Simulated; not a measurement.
An input:

```yaml
crystal:
  lattice:
    - [4.5890132239, 0.0, 0.0]
    - [0.0, 4.5890132239, 0.0]
    - [0.0, 0.0, 4.5890132239]
  atoms:
    - { symbol: Fe, position: [1.0, 1.0, 0.0], spin: 2.262 }
    - { symbol: Fe, position: [0.5, 0.5, 0.5], spin: 2.262 }
    - { symbol: Fe, position: [0.25, 0.0, 0.5], spin: 2.276 }
    - { symbol: Fe, position: [0.75, 1.0, 0.5], spin: 2.276 }
    - { symbol: Fe, position: [0.5, 0.25, 0.0], spin: 2.276 }
    - { symbol: Fe, position: [0.5, 0.75, 0.0], spin: 2.276 }
    - { symbol: Fe, position: [0.0, 0.5, 0.25], spin: 2.276 }
    - { symbol: Fe, position: [0.0, 0.5, 0.75], spin: 2.276 }
hamiltonian:
  xc: blyp
  pseudopotentials:
    kind: paw
    paw:
      Fe: "pseudopotentials/Fe.paw"
basis:
  ecutwfc: 420
  fft_grid_basis: typed
kpoints:
  mp_grid: { grid: [7, 7, 7], shift: [0, 0, 0] }
magnetization:
  spin_polarized: true
scf:
  occupations: { method: fermi_dirac, width: 0.05 }
```

Output

```
Engine: dft, aarch64-unknown-linux-gnu
Pseudopotentials: kind: paw
Pseudopotential: Fe, paw, valence charge 16, recommended cutoff 420 eV (normal) 
Functional definition: BLYP
  parameter beta = 0.0042
  parameter a = 0.04918
  parameter b = 0.132
  parameter c = 0.2533
  parameter d = 0.349
  exchange = b88_x(beta = beta)
  correlation = lyp_c(a = a, b = b, c = c, d = d)
Crystal: 8 atoms, lattice volume = 96.640 Å³
Basis set: ecut = 420 eV, 1863 PW (Γ), exchange–correlation on 64×64×64 points (8 copies of the dense FFT grid, shifted against one another)
Bands: 88, of which v1, the nominal top of the filled ones, is band 64 counted from 1 (63 counted from 0)
Symmetry: 48 space group operations
Space group: Pm-3n (ITA 223), of the structure as read, at distance tolerance 4.6e-5 Å
Magnetic group: BNS 223.104 (UNI 1606), of the structure as read, at distance tolerance 4.6e-5 Å
k-points: 20 of 343
Non-local potential: Fe, projectors of the file, l = 0: 3, l = 1: 2, l = 2: 3, l = 3: 1
PAW form: soft (Blöchl's): semilocal exchange-correlation on the pseudo side does not see the compensation charge
PAW frozen core: Fe, regenerated for the run's functional, and the local potential with it (the file was generated under x = pbe(κ = 0.804, μ = 0.2195149727645171), c = pbe(β = 0.06672455060314922))
PAW one-centre angular grid: Fe, 590 points (default); XC on 64 Gauss nodes
Initial density: superposition of atomic densities (chi_scale 0.1, normalization cell)
Starting moments: Σ|m| = 18.18 μB on 8 of 8 sites
Initial wavefunctions: pseudopotential atomic-orbital guess
Functional: x = b88, c = lyp
SCF iter   1: F=—  HF=-35901.841982 eV  |F-HF|=—  |Δ(HF+E_count)|=         —  Δρ=6.79e-2 (↑4.34e-2 ↓6.79e-2)  dr2=6.17e0  dr2_m=6.66e-1  M=16.229 μB ∫|m|=16.619 μB  β_m=0.30  ethr=3.10e-3  ⟨swp⟩=4.7  Hψ=10501  notcnv=0  defer=83
Mixer restart at iter 1: flushing history
spin=Collinear: Kerker preconditioning applied to the charge; magnetization (m = ρ↑ − ρ↓) channel mixes plain (no charge-response kernel on spin).
SCF iter   2: F=—  HF=-35900.221925 eV  |F-HF|=—  |Δ(HF+E_count)|=    1.62e0  Δρ=4.78e-2 (↑2.42e-2 ↓4.78e-2)  dr2=5.21e-1  dr2_m=1.10e0  M=17.631 μB ∫|m|=18.153 μB  β_m=0.39  ethr=3.10e-3  ⟨swp⟩=2.2  Hψ=5212  notcnv=0  defer=317
SCF iter   3: F=—  HF=-35902.087093 eV  |F-HF|=—  |Δ(HF+E_count)|=    1.87e0  Δρ=3.61e-2 (↑3.61e-2 ↓3.20e-2)  dr2=8.72e-2  dr2_m=9.98e-1  M=18.330 μB ∫|m|=18.966 μB  β_m=0.32  ethr=4.07e-4  ⟨swp⟩=2.0  Hψ=4488  notcnv=0  defer=317
SCF iter   4: F=—  HF=-35903.685520 eV  |F-HF|=—  |Δ(HF+E_count)|=    1.60e0  Δρ=1.81e-2 (↑1.74e-2 ↓1.81e-2)  dr2=3.69e-2  dr2_m=2.67e-1  M=18.291 μB ∫|m|=19.027 μB  β_m=0.60  ethr=6.81e-5  ⟨swp⟩=2.7  Hψ=6788  notcnv=0  defer=317
SCF iter   5: F=—  HF=-35904.706733 eV  |F-HF|=—  |Δ(HF+E_count)|=    1.02e0  Δρ=3.27e-3 (↑3.27e-3 ↓2.42e-3)  dr2=2.39e-2  dr2_m=1.47e-3  M=18.364 μB ∫|m|=19.268 μB  β_m=0.71  ethr=2.89e-5  ⟨swp⟩=2.6  Hψ=7338  notcnv=0  defer=337
SCF iter   6: F=—  HF=-35904.727994 eV  |F-HF|=—  |Δ(HF+E_count)|=   2.13e-2  Δρ=2.10e-3 (↑2.10e-3 ↓1.31e-3)  dr2=7.66e-3  dr2_m=5.64e-4  M=18.290 μB ∫|m|=19.213 μB  β_m=0.74  ethr=1.86e-5  ⟨swp⟩=2.0  Hψ=5284  notcnv=0  defer=337
SCF iter   7: F=—  HF=-35904.732657 eV  |F-HF|=—  |Δ(HF+E_count)|=   4.66e-3  Δρ=7.67e-4 (↑7.67e-4 ↓5.87e-4)  dr2=6.54e-4  dr2_m=9.47e-5  M=18.234 μB ∫|m|=19.172 μB  β_m=0.71  ethr=5.98e-6  ⟨swp⟩=2.0  Hψ=5725  notcnv=0  defer=337
SCF iter   8: F=—  HF=-35904.732512 eV  |F-HF|=—  |Δ(HF+E_count)|=   1.45e-4  Δρ=4.80e-4 (↑4.80e-4 ↓1.25e-4)  dr2=1.44e-4  dr2_m=5.15e-5  M=18.227 μB ∫|m|=19.167 μB  β_m=0.86  ethr=5.11e-7  ⟨swp⟩=2.0  Hψ=4802  notcnv=0  defer=337
SCF iter   9: F=—  HF=-35904.732627 eV  |F-HF|=—  |Δ(HF+E_count)|=   1.15e-4  Δρ=5.86e-5 (↑4.40e-5 ↓5.86e-5)  dr2=3.71e-6  dr2_m=1.05e-6  M=18.232 μB ∫|m|=19.170 μB  β_m=0.93  ethr=1.13e-7  ⟨swp⟩=2.4  Hψ=5605  notcnv=0  defer=337
SCF iter  10: F=—  HF=-35904.732631 eV  |F-HF|=—  |Δ(HF+E_count)|=   3.16e-6  Δρ=6.42e-5 (↑4.77e-5 ↓6.42e-5)  dr2=5.88e-6  dr2_m=1.47e-6  M=18.232 μB ∫|m|=19.169 μB  β_m=0.93  ethr=2.90e-9  ⟨swp⟩=2.3  Hψ=5209  notcnv=0  defer=337
SCF iter  11: F=—  HF=-35904.732630 eV  |F-HF|=—  |Δ(HF+E_count)|=   4.09e-7  Δρ=9.23e-6 (↑6.91e-6 ↓9.23e-6)  dr2=6.60e-8  dr2_m=2.14e-8  M=18.231 μB ∫|m|=19.169 μB  β_m=0.92  ethr=2.90e-9  ⟨swp⟩=2.0  Hψ=4768  notcnv=0  defer=337
SCF iter  12: F=—  HF=-35904.732630 eV  |F-HF|=—  |Δ(HF+E_count)|=   1.67e-7  Δρ=7.56e-6 (↑5.62e-6 ↓7.56e-6)  dr2=1.20e-7  dr2_m=3.04e-9  M=18.231 μB ∫|m|=19.169 μB  β_m=0.96  ethr=5.16e-11  ⟨swp⟩=2.0  Hψ=4629  notcnv=0  defer=337
SCF iter  13: F=—  HF=-35904.732630 eV  |F-HF|=—  |Δ(HF+E_count)|=   6.90e-9  Δρ=2.63e-6 (↑2.63e-6 ↓1.67e-6)  dr2=1.21e-8  dr2_m=1.20e-9  M=18.231 μB ∫|m|=19.169 μB  β_m=0.89  ethr=5.16e-11  ⟨swp⟩=2.0  Hψ=5524  notcnv=0  defer=337
SCF iter  14: F=-35904.732630 eV  HF=-35904.732630 eV  |F-HF|=4.01e-8  |Δ(HF+E_count)|=   1.70e-9  Δρ=4.30e-6 (↑2.46e-6 ↓4.30e-6)  dr2=4.21e-8  dr2_m=1.77e-9  M=18.231 μB ∫|m|=19.169 μB  ethr=9.44e-12  ⟨swp⟩=1.0  Hψ=9164  notcnv=0
SCF 1 converged in 14 iterations: F = -35904.732630 eV  dr2 = 4.21e-8
SCF converged after 14 iterations
Magnetization: 18.2314 μB (73.1157 up, 54.8843 down)
Absolute magnetization: 19.1700 μB (∫|ρ↑−ρ↓|, with the PAW one-centre terms)
Spin contamination: 0.3071 ħ² per cell (⟨S²⟩ above its minimum at these occupations)
Per-site moments (μB) at R_I (Å): [(2.310234072849701, 1.0582012565732297), (2.3102340728496995, 1.0582012565732297), (2.3049504746334266, 0.9464839774293751), (2.3049504746334266, 0.9464839774293751), (2.3049504746334253, 0.9464839774293751), (2.304950474633425, 0.9464839774293751), (2.304950474633425, 0.9464839774293751), (2.3049504746334253, 0.9464839774293751)]
Free energy (F): -35904.732630 eV
Harris-Foulkes:  -35904.732630 eV  (|F-HF|=4.01e-8)
Internal energy: -35904.653942 eV  (E = F + TS)
E sigma→0 (E₀):  -35904.693286 eV
Entropy (-TS):   -0.078688 eV (-9.836 meV/atom)
Fermi energy:    17.640783 eV
--- Per-component energies (eV) ---
  E_band       = -1781.607754
  E_kinetic    = 2801.817109
  E_local      = -17235.005139  (includes V_loc(G=0)·N_el)
  E_nonlocal   = 1744.228514
  E_hartree    = 7244.210229
  E_xc         = -925.168891
  E_vxc        = -1188.421708  (∫ρ·V_xc dr)
  E_paw        = -11015.923635  (= ΣΔE_a)
  E_vpaw       = -2392.646175  (= ΣTr[D̂ρ^β])
  E_aug_tail   = 0.006399  (compensation charges beyond the density's cutoff)
  E_ewald      = -18518.898122
  E_core_change = 0.079593  (= ΣΔE_core)
  E_smearing   = -0.078688  (= −TS)
  E_closure    = 0.000000  (closes the sum)
  Σ components = -35904.732630   (vs F -35904.732630, Δ=0.00e0)
```

Command:

```sh
dft run input.yaml --threads 4 --pin off --max-ram 8192MiB --backend cpu --events-out ev --progress --plain --runs-dir out
```

On 4 threads of Arm Neoverse V1 (shared host) this took about 11 s of wall time and 39 s of CPU time, with 0.66 GiB at the peak.
